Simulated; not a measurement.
input.yaml

```yaml
crystal:
  lattice:
    - [3.0701103454, 0.0, 0.0]
    - [-1.5350551727, 2.6587935515, 0.0]
    - [0.0, 0.0, 42.0336421437]
  atoms:
    - { symbol: Ta, position: [0.3333333333, 0.6666666667, 0.4607457285] }
    - { symbol: Ta, position: [0.6666666667, 0.3333333333, 0.4046380392] }
    - { symbol: "N", position: [0.0, 0.0, 0.4326918838] }
    - { symbol: Ta, position: [0.1666666667, 0.3333333333, 0.5953619608] }
    - { symbol: Ta, position: [0.8333333333, 0.6666666667, 0.5392542715] }
    - { symbol: "N", position: [0.5, 0.0, 0.5673081162] }
  periodic: [true, true, false]
basis:
  ecutwfc: 420
kpoints:
  mp_grid: { grid: [18, 18, 1] }
  band_path:
    path:
      - [0, 0, 0]
      - [0.5, 0, 0]
      - [0.3333333333333, 0.3333333333333, 0]
      - [0, 0, 0]
    npoints: 8
hamiltonian:
  xc: pbe
  dispersion: d3bj
scf:
  occupations: { method: gaussian, width: 0.1 }
output:
  forces: true
  stress: true
  eigenvalues: true
relax:
  adjacent_minimum: "off"
  f_tol: 0.01
  max_steps: 50
  constraints: [{ sites: [0, 3], fix: xy }]
```

Launched with
```bash
dft run input.yaml --threads 2 --pin off --max-ram 5120MiB --backend cpu --events-out ev --progress --plain --runs-dir out
```

Computed with DFT PBE+D3(BJ), scalar-relativistic, plane waves, PAW.

Abridged output:

```
Warning: crystal.symmetry: narrowed to the stabiliser of the relax constraints — unitary ops 4 → 2; lowered at sites 0, 1, 3, 4 (the operations that carried what is held of a site onto what its image site leaves free; the constrained walk keeps no symmetry that its constraints do not admit)
Warning: output.stress: scf.convergence.dr2_threshold = 1e-7 eV (the SCF's general default) is looser than the 6e-10 eV advised for a printed stress (1e-10 eV for each atom of the cell: 6). ...
Pseudopotentials: kind: paw
Pseudopotential: Ta, paw, valence charge 13, recommended cutoff 420 eV (normal)
Pseudopotential: N, paw, valence charge 5, recommended cutoff 420 eV (normal)
Functional definition: PBE
Crystal: 6 atoms, lattice volume = 343.112 Å³
Basis set: ecut = 420 eV, 6669 PW (Γ), exchange–correlation on 48×48×576 points (8 copies of the dense FFT grid, shifted against one another)
Bands: 38, of which v1, the nominal top of the filled ones, is band 31 counted from 1 (30 counted from 0)
Symmetry: 2 space group operations
k-points: 91 of 324 (time reversal used)
Initial density: superposition of atomic densities (neutral atoms: chi_scale 0, normalization atom), corrected by the library's trained network
Initial wavefunctions: pseudopotential atomic-orbital guess
Functional: x = pbe(κ = 0.804, μ = 0.21951497), c = pbe(β = 0.06672455)
SCF iter   1: F=—  HF=-40499.407884 eV  |F-HF|=—  |Δ(HF+E_count)|=         —  Δρ=8.37e-3  dr2=2.82e0  ethr=1.77e-3  ⟨swp⟩=11.9  Hψ=25277  notcnv=0
SCF iter   2: F=—  HF=-40499.296204 eV  |F-HF|=—  |Δ(HF+E_count)|=   1.12e-1  Δρ=2.56e-3  dr2=3.70e-2  ethr=1.77e-3  ⟨swp⟩=3.2  Hψ=4997  notcnv=0  defer=146
SCF iter   3: F=—  HF=-40499.297574 eV  |F-HF|=—  |Δ(HF+E_count)|=   1.37e-3  Δρ=4.10e-4  dr2=1.79e-3  ethr=5.97e-5  ⟨swp⟩=4.2  Hψ=7912  notcnv=0  defer=147
SCF iter   4: F=—  HF=-40499.297806 eV  |F-HF|=—  |Δ(HF+E_count)|=   2.31e-4  Δρ=1.49e-4  dr2=1.66e-4  ethr=2.89e-6  ⟨swp⟩=4.4  Hψ=8612  notcnv=0  defer=146
SCF iter   5: F=—  HF=-40499.297789 eV  |F-HF|=—  |Δ(HF+E_count)|=   1.67e-5  Δρ=4.62e-5  dr2=1.54e-5  ethr=2.68e-7  ⟨swp⟩=3.5  Hψ=8019  notcnv=0  defer=146
SCF iter   6: F=-40499.297790 eV  HF=-40499.297791 eV  |F-HF|=9.26e-7  |Δ(HF+E_count)|=   2.06e-6  Δρ=1.72e-5  dr2=2.13e-6  ethr=4.03e-9  ⟨swp⟩=23.3  Hψ=26895  notcnv=0
SCF 1 converged in 6 iterations: F = -40499.297790 eV  dr2 = 2.13e-6
relax step   1: F+E_penalty+E_count = -40499.29779009 eV  Δ(F+E_penalty+E_count) = +0.000e0 eV  max|allowed force component| = 2.176e0 eV/Å  Δτ_max = 0.0000 Å  (6 SCF iters, dr2 threshold 2.50e-6 eV, accepted)
Initial density: handed on by an earlier stage of this run
Initial wavefunctions: those handed on with the density
SCF iter   1: F=—  HF=-40500.230144 eV  |F-HF|=—  |Δ(HF+E_count)|=         —  Δρ=9.41e-3  dr2=1.71e0  ethr=2.67e-3  ⟨swp⟩=1.9  Hψ=18580  notcnv=0  defer=90
SCF iter   2: F=—  HF=-40500.111217 eV  |F-HF|=—  |Δ(HF+E_count)|=   1.19e-1  Δρ=3.91e-3  dr2=1.67e-1  ethr=2.67e-3  ⟨swp⟩=4.5  Hψ=7183  notcnv=0  defer=91
SCF iter   3: F=—  HF=-40500.087596 eV  |F-HF|=—  |Δ(HF+E_count)|=   2.36e-2  Δρ=9.26e-4  dr2=1.07e-2  ethr=2.70e-4  ⟨swp⟩=3.6  Hψ=8063  notcnv=0  defer=144
SCF iter   4: F=—  HF=-40500.086274 eV  |F-HF|=—  |Δ(HF+E_count)|=   1.32e-3  Δρ=2.69e-4  dr2=5.29e-4  ethr=1.72e-5  ⟨swp⟩=3.6  Hψ=7342  notcnv=0  defer=144
SCF iter   5: F=-40500.086361 eV  HF=-40500.086372 eV  |F-HF|=1.08e-5  |Δ(HF+E_count)|=   9.77e-5  Δρ=7.65e-5  dr2=2.56e-5  ethr=1.61e-7  ⟨swp⟩=20.4  Hψ=28169  notcnv=0
SCF 2 converged in 5 iterations: F = -40500.086361 eV  dr2 = 2.56e-5
relax step   2: F+E_penalty+E_count = -40500.08636110 eV  Δ(F+E_penalty+E_count) = -7.886e-1 eV  max|allowed force component| = 1.628e0 eV/Å  Δτ_max = 0.1945 Å  (5 SCF iters, dr2 threshold 1.00e-4 eV, accepted)
SCF iter   1: F=—  HF=-40500.738873 eV  |F-HF|=—  |Δ(HF+E_count)|=         —  Δρ=9.35e-3  dr2=1.95e0  ethr=3.10e-3  ⟨swp⟩=8.7  Hψ=13489  notcnv=0  defer=105
SCF iter   2: F=—  HF=-40500.635961 eV  |F-HF|=—  |Δ(HF+E_count)|=   1.03e-1  Δρ=2.95e-3  dr2=4.91e-2  ethr=3.10e-3  ⟨swp⟩=3.0  Hψ=5957  notcnv=0  defer=158
SCF iter   3: F=—  HF=-40500.629772 eV  |F-HF|=—  |Δ(HF+E_count)|=   6.19e-3  Δρ=1.60e-3  dr2=2.44e-2  ethr=7.92e-5  ⟨swp⟩=4.2  Hψ=9323  notcnv=0  defer=165
SCF iter   4: F=—  HF=-40500.623891 eV  |F-HF|=—  |Δ(HF+E_count)|=   5.88e-3  Δρ=2.91e-4  dr2=9.15e-4  ethr=3.93e-5  ⟨swp⟩=3.0  Hψ=6843  notcnv=0  defer=165
SCF iter   5: F=-40500.623982 eV  HF=-40500.623984 eV  |F-HF|=1.63e-6  |Δ(HF+E_count)|=   9.31e-5  Δρ=8.26e-5  dr2=2.20e-5  ethr=1.61e-7  ⟨swp⟩=20.7  Hψ=29604  notcnv=0
SCF 3 converged in 5 iterations: F = -40500.623982 eV  dr2 = 2.20e-5
relax step   3: F+E_penalty+E_count = -40500.62398237 eV  Δ(F+E_penalty+E_count) = -5.376e-1 eV  max|allowed force component| = 4.923e-1 eV/Å  Δτ_max = 0.1949 Å  (5 SCF iters, dr2 threshold 1.00e-4 eV, accepted)
SCF iter   1: F=—  HF=-40500.899672 eV  |F-HF|=—  |Δ(HF+E_count)|=         —  Δρ=1.13e-2  dr2=2.46e0  ethr=3.10e-3  ⟨swp⟩=8.5  Hψ=14136  notcnv=0  defer=71
SCF iter   2: F=—  HF=-40500.789503 eV  |F-HF|=—  |Δ(HF+E_count)|=   1.10e-1  Δρ=3.47e-3  dr2=6.05e-2  ethr=3.10e-3  ⟨swp⟩=3.3  Hψ=6116  notcnv=0  defer=153
SCF iter   3: F=—  HF=-40500.772837 eV  |F-HF|=—  |Δ(HF+E_count)|=   1.67e-2  Δρ=1.38e-3  dr2=1.63e-2  ethr=9.77e-5  ⟨swp⟩=3.9  Hψ=9077  notcnv=0  defer=153
SCF iter   4: F=—  HF=-40500.769731 eV  |F-HF|=—  |Δ(HF+E_count)|=   3.11e-3  Δρ=3.60e-4  dr2=7.31e-4  ethr=2.63e-5  ⟨swp⟩=3.8  Hψ=7760  notcnv=0  defer=153
SCF iter   5: F=—  HF=-40500.769915 eV  |F-HF|=—  |Δ(HF+E_count)|=   1.83e-4  Δρ=9.88e-5  dr2=3.92e-5  ethr=1.18e-6  ⟨swp⟩=3.3  Hψ=7087  notcnv=0  defer=153
SCF iter   6: F=-40500.769950 eV  HF=-40500.769950 eV  |F-HF|=3.17e-7  |Δ(HF+E_count)|=   3.54e-5  Δρ=2.51e-5  dr2=3.58e-6  ethr=3.57e-8  ⟨swp⟩=23.5  Hψ=26303  notcnv=0
SCF 4 converged in 6 iterations: F = -40500.769950 eV  dr2 = 3.58e-6
relax step   4: F+E_penalty+E_count = -40500.76995041 eV  Δ(F+E_penalty+E_count) = -1.460e-1 eV  max|allowed force component| = 2.829e-1 eV/Å  Δτ_max = 0.1957 Å  (6 SCF iters, dr2 threshold 2.22e-5 eV, accepted)
SCF iter   1: F=—  HF=-40500.796620 eV  |F-HF|=—  |Δ(HF+E_count)|=         —  Δρ=3.05e-3  dr2=1.14e-1  ethr=2.65e-3  ⟨swp⟩=3.4  Hψ=6917  notcnv=0  defer=162
SCF iter   2: F=—  HF=-40500.785540 eV  |F-HF|=—  |Δ(HF+E_count)|=   1.11e-2  Δρ=1.32e-3  dr2=2.03e-2  ethr=1.84e-4  ⟨swp⟩=3.7  Hψ=7635  notcnv=0  defer=168
SCF iter   3: F=—  HF=-40500.782356 eV  |F-HF|=—  |Δ(HF+E_count)|=   3.18e-3  Δρ=3.10e-4  dr2=1.11e-3  ethr=3.27e-5  ⟨swp⟩=4.3  Hψ=8303  notcnv=0  defer=168
SCF iter   4: F=—  HF=-40500.782448 eV  |F-HF|=—  |Δ(HF+E_count)|=   9.17e-5  Δρ=1.10e-4  dr2=8.44e-5  ethr=1.79e-6  ⟨swp⟩=3.2  Hψ=6897  notcnv=0  defer=168
SCF iter   5: F=-40500.782465 eV  HF=-40500.782464 eV  |F-HF|=7.32e-7  |Δ(HF+E_count)|=   1.66e-5  Δρ=3.08e-5  dr2=3.21e-6  ethr=1.18e-8  ⟨swp⟩=21.1  Hψ=30456  notcnv=0
SCF iter   6: F=-40500.782466 eV  HF=-40500.782466 eV  |F-HF|=1.14e-7  |Δ(HF+E_count)|=   1.59e-6  Δρ=8.79e-6  dr2=3.79e-7  ethr=5.18e-9  ⟨swp⟩=6.3  Hψ=17666  notcnv=0
SCF 5 converged in 6 iterations: F = -40500.782466 eV  dr2 = 3.79e-7
relax step   5: F+E_penalty+E_count = -40500.78246581 eV  Δ(F+E_penalty+E_count) = -1.252e-2 eV  max|allowed force component| = 1.547e-1 eV/Å  Δτ_max = 0.0488 Å  (6 SCF iters, dr2 threshold 7.32e-6 eV, accepted)
SCF iter   1: F=—  HF=-40500.784095 eV  |F-HF|=—  |Δ(HF+E_count)|=         —  Δρ=5.17e-4  dr2=1.97e-3  ethr=4.48e-5  ⟨swp⟩=2.0  Hψ=6160  notcnv=0  defer=28
SCF iter   2: F=—  HF=-40500.783883 eV  |F-HF|=—  |Δ(HF+E_count)|=   2.13e-4  Δρ=2.75e-4  dr2=3.94e-4  ethr=3.17e-6  ⟨swp⟩=4.2  Hψ=7821  notcnv=0  defer=31
SCF iter   3: F=—  HF=-40500.783794 eV  |F-HF|=—  |Δ(HF+E_count)|=   8.86e-5  Δρ=4.26e-5  dr2=1.21e-5  ethr=6.35e-7  ⟨swp⟩=4.2  Hψ=7857  notcnv=0  defer=31
SCF iter   4: F=-40500.783794 eV  HF=-40500.783794 eV  |F-HF|=7.29e-7  |Δ(HF+E_count)|=   4.93e-7  Δρ=1.04e-5  dr2=3.42e-7  ethr=1.15e-8  ⟨swp⟩=18.9  Hψ=25508  notcnv=0
SCF 6 converged in 4 iterations: F = -40500.783794 eV  dr2 = 3.42e-7
relax step   6: F+E_penalty+E_count = -40500.78379436 eV  Δ(F+E_penalty+E_count) = -1.329e-3 eV  max|allowed force component| = 2.556e-2 eV/Å  Δτ_max = 0.0118 Å  (4 SCF iters, dr2 threshold 7.16e-6 eV, accepted)
SCF iter   1: F=—  HF=-40500.785608 eV  |F-HF|=—  |Δ(HF+E_count)|=         —  Δρ=1.20e-3  dr2=4.41e-3  ethr=2.31e-4  ⟨swp⟩=2.9  Hψ=6853  notcnv=0  defer=165
SCF iter   2: F=—  HF=-40500.784214 eV  |F-HF|=—  |Δ(HF+E_count)|=   1.39e-3  Δρ=3.55e-4  dr2=8.41e-4  ethr=7.12e-6  ⟨swp⟩=4.9  Hψ=10314  notcnv=0  defer=168
SCF iter   3: F=—  HF=-40500.784075 eV  |F-HF|=—  |Δ(HF+E_count)|=   1.39e-4  Δρ=9.70e-5  dr2=6.81e-5  ethr=1.36e-6  ⟨swp⟩=3.0  Hψ=6710  notcnv=0  defer=168
SCF iter   4: F=—  HF=-40500.784266 eV  |F-HF|=—  |Δ(HF+E_count)|=   1.90e-4  Δρ=2.63e-5  dr2=2.86e-6  ethr=1.10e-7  ⟨swp⟩=3.5  Hψ=7416  notcnv=0  defer=168
SCF iter   5: F=—  HF=-40500.784267 eV  |F-HF|=—  |Δ(HF+E_count)|=   1.40e-6  Δρ=8.18e-6  dr2=2.37e-7  ethr=4.61e-9  ⟨swp⟩=3.7  Hψ=8067  notcnv=0  defer=168
SCF iter   6: F=-40500.784268 eV  HF=-40500.784267 eV  |F-HF|=9.84e-8  |Δ(HF+E_count)|=   3.67e-7  Δρ=2.54e-6  dr2=2.46e-8  ethr=1.61e-10  ⟨swp⟩=21.3  Hψ=25740  notcnv=0
SCF 7 converged in 6 iterations: F = -40500.784268 eV  dr2 = 2.46e-8
relax step   7: F+E_penalty+E_count = -40500.78426752 eV  Δ(F+E_penalty+E_count) = -4.732e-4 eV  max|allowed force component| = 3.393e-2 eV/Å  Δτ_max = 0.0332 Å  (6 SCF iters, accepted)
SCF iter   1: F=—  HF=-40500.784206 eV  |F-HF|=—  |Δ(HF+E_count)|=         —  Δρ=1.76e-4  dr2=4.03e-4  ethr=1.14e-6  ⟨swp⟩=3.5  Hψ=7344  notcnv=0
SCF iter   2: F=—  HF=-40500.784177 eV  |F-HF|=—  |Δ(HF+E_count)|=   2.89e-5  Δρ=8.90e-5  dr2=9.35e-5  ethr=6.49e-7  ⟨swp⟩=3.5  Hψ=7150  notcnv=0
SCF iter   3: F=—  HF=-40500.784366 eV  |F-HF|=—  |Δ(HF+E_count)|=   1.89e-4  Δρ=2.04e-5  dr2=4.61e-6  ethr=1.51e-7  ⟨swp⟩=3.9  Hψ=7393  notcnv=0
SCF iter   4: F=—  HF=-40500.784365 eV  |F-HF|=—  |Δ(HF+E_count)|=   2.79e-7  Δρ=6.48e-6  dr2=2.42e-7  ethr=7.44e-9  ⟨swp⟩=3.6  Hψ=7290  notcnv=0
SCF iter   5: F=-40500.784366 eV  HF=-40500.784366 eV  |F-HF|=3.95e-8  |Δ(HF+E_count)|=   2.84e-7  Δρ=1.84e-6  dr2=1.92e-8  ethr=1.61e-10  ⟨swp⟩=17.0  Hψ=23475  notcnv=0
SCF 8 converged in 5 iterations: F = -40500.784366 eV  dr2 = 1.92e-8
relax step   8: F+E_penalty+E_count = -40500.78436557 eV  Δ(F+E_penalty+E_count) = -9.805e-5 eV  max|allowed force component| = 5.925e-3 eV/Å  Δτ_max = 0.0039 Å  (5 SCF iters, accepted)
SCF converged after 5 iterations
Free energy (F): -40500.784366 eV
Harris-Foulkes:  -40500.784366 eV  (|F-HF|=3.95e-8)
Internal energy: -40500.766810 eV  (E = F + TS)
E sigma→0 (E₀):  -40500.775588 eV
Entropy (-TS):   -0.017556 eV (-2.926 meV/atom)
Fermi energy:    -4.967290 eV
--- Per-component energies (eV) ---
  E_band       = -1868.703413
  E_kinetic    = 1725.968139
  E_local      = -315147.900200  (includes V_loc(G=0)·N_el)
  E_nonlocal   = 146.939794
  E_hartree    = 156432.261945
  E_xc         = -993.441935
  E_vxc        = -968.247480  (∫ρ·V_xc dr)
  E_paw        = -33840.776958  (= ΣΔE_a)
  E_vpaw       = -490.020363  (= ΣTr[D̂ρ^β])
  E_aug_tail   = 0.000821  (compensation charges beyond the density's cutoff)
  E_ewald      = 151178.546354
  E_disp       = -2.364770  (pairwise vdW)
  E_smearing   = -0.017556  (= −TS)
--- Forces (eV/Å), atoms counted from 1 ---
  atom   1  Ta     0.00000000     0.09257150     0.00438427
  atom   2  Ta     0.00000000    -0.00114615    -0.00042999
  atom   3  N      0.00000000     0.00095708    -0.00059903
  atom   4  Ta     0.00000000    -0.09486442    -0.00006696
  atom   5  Ta     0.00000000    -0.00341393    -0.00386666
  atom   6  N      0.00000000     0.00592456     0.00064264
--- 2D stress c σ (N/m, compression-positive) ---
       -7.295319       0.000000       0.000000
        0.000000      -7.908827       0.000000
        0.000000       0.000000       0.000000
  P = ½ c Tr σ = -7.6021 N/m
--- Band table (eV; the first three rows and the last of 91) ---
  k-point 0: bands = ["-73.4911", "-73.4899", "-73.3428", "-73.2891", "-40.4888", "-40.3539", "-39.9744", "-39.6714", "-39.6593", "-39.6446", "-39.6275", "-39.6161", "-39.5972", "-39.5909", "-39.5540", "-39.4884", "-22.2564", "-22.1177", "-13.6709", "-13.3259", "-10.9926", "-10.9095", "-10.8815", "-10.7108", "-9.1193", "-7.8509", "-6.5021", "-5.9746", "-5.9597", "-5.5695", "-5.3181", "-5.1346", "-5.0256", "-4.2889", "-4.0854", "-3.5949", "-3.4712", "-3.1932"]
  k-point 1: bands = ["-73.4898", "-73.4886", "-73.3415", "-73.2879", "-40.4828", "-40.3499", "-39.9745", "-39.6810", "-39.6774", "-39.6687", "-39.6468", "-39.6213", "-39.6161", "-39.5946", "-39.5487", "-39.4922", "-22.2270", "-22.0925", "-13.5851", "-13.2480", "-11.1496", "-11.0143", "-10.9030", "-10.7044", "-8.9739", "-7.7804", "-6.5199", "-6.0506", "-5.9319", "-5.5727", "-5.5095", "-5.2815", "-4.9449", "-4.3124", "-4.0772", "-3.9410", "-3.3786", "-3.2086"]
  k-point 2: bands = ["-73.4860", "-73.4849", "-73.3377", "-73.2845", "-40.4656", "-40.3387", "-39.9763", "-39.7422", "-39.7344", "-39.7006", "-39.6941", "-39.6665", "-39.6361", "-39.6051", "-39.5413", "-39.5033", "-22.1448", "-22.0216", "-13.3420", "-13.0275", "-11.5239", "-11.3088", "-10.8887", "-10.6901", "-8.7102", "-7.6303", "-6.5945", "-6.3133", "-6.1601", "-5.7433", "-5.4008", "-5.3512", "-4.7101", "-4.4045", "-4.2885", "-4.0291", "-3.5086", "-3.2855"]
  k-point 90: bands = ["-73.4476", "-73.4472", "-73.2819", "-73.2679", "-40.3607", "-40.2868", "-40.2069", "-40.1573", "-40.0905", "-40.0294", "-39.9533", "-39.9163", "-39.8733", "-39.8402", "-39.6737", "-39.6418", "-21.4852", "-21.3935", "-12.8100", "-12.7430", "-11.9187", "-11.6790", "-11.3880", "-11.3290", "-7.7720", "-7.5860", "-7.0803", "-6.9027", "-6.0384", "-5.7926", "-5.2808", "-5.0157", "-3.3865", "-3.3544", "-2.4844", "-2.3471", "-1.8342", "-1.7893"]
--- Relaxed structure (8 steps of the walk, 8 accepted, 0 SCFs on fresh bases) ---
  F+E_penalty+E_count = -40500.78436557 eV   max|allowed force component| = 5.925e-3 eV/Å
  cell:  # Å, volume = 343.1118 Å³
    - [3.0701103454, 0.0, 0.0]
    - [-1.5350551727, 2.6587935515, 0.0]
    - [0.0, 0.0, 42.0336421437]
  atoms:
    - { symbol: Ta, position: [0.33333333, 0.66666666, 0.47126814] }
    - { symbol: Ta, position: [0.68159787, 0.36319574, 0.41196661] }
    - { symbol: N, position: [0.00901089, 0.01802179, 0.44129765] }
    - { symbol: Ta, position: [0.16666666, 0.33333333, 0.58835198] }
    - { symbol: Ta, position: [0.80799069, 0.61598138, 0.52835073] }
    - { symbol: N, position: [0.48676762, -0.02646474, 0.55876486] }
```

The relaxation met its thresholds.

The run took 3.7 min on 2 threads of Intel(R) Xeon(R) 6975P-C (Granite Rapids), with other jobs on the host, peak memory 1.2 GiB.

Spin–orbit coupling is left out, which can shift energies with elements as heavy as these.